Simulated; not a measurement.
## Structure relaxation of BaC3

Theory: DFT PBE, scalar-relativistic, plane waves, PAW. Cutoff 420 eV, Γ-centred k mesh, Gaussian smearing, no spin polarisation in the final step.

The start puts BaC3 on the AlF3 structure type (R-3c, No. 167), with Ba in place of Al, C in place of F, at a guessed volume.

```
Ba C
1.0
     2.82903    1.63334    4.76093
    -2.82903    1.63334    4.76093
     0.00000   -3.26668    4.76093
Ba C
2 6
Direct
  0.50000 0.50000 0.50000
  0.00000 0.00000 0.00000
  0.17750 0.32250 0.75000
  0.75000 0.17750 0.32250
  0.32250 0.75000 0.17750
  0.82250 0.67750 0.25000
  0.25000 0.82250 0.67750
  0.67750 0.25000 0.82250
```

Cell and atoms relax at zero pressure; the relaxation can't lower the symmetry of the start. After a coarse first stage the cell is made exact in the group found at 0.06 Å.

Formation energies are uncorrected and refer to the elements' standard structures at the same level.

(1) What does it relax into?

(2) What are its volume, energy, density and gap?

Answers

(1) It keeps R-3c (No. 167), but not the shape of the type it started on. Conventional cell: a = 5.361 Å, c = 19.814 Å. Ba is coordinated by 6 C at 2.93 Å; around C lie 2 C at 1.43 Å.

```
Ba C
1.0
     2.68066    1.54768    6.60461
    -2.68066    1.54768    6.60461
     0.00000   -3.09535    6.60461
Ba C
2 6
Direct
  0.50000 0.50000 0.50000
  0.00000 0.00000 0.00000
  0.90346 0.59654 0.75000
  0.75000 0.90346 0.59654
  0.59654 0.75000 0.90346
  0.09654 0.40346 0.25000
  0.25000 0.09654 0.40346
  0.40346 0.25000 0.09654
```

(2) The volume per atom is 20.55 Å³. The density is 3.50 g/cm³, the energy over the elements is 0.712 eV/atom and the gap on the 6×6×6 mesh is 1.70 eV.

The final run used a 6×6×6 mesh on its 8-atom cell and 0.02 eV smearing. Symmetry constrained the relaxation, so the result can be a saddle point.

Cost: 3 runs of about 5.6 core-minutes in all, on Arm Neoverse V1 (shared hosts).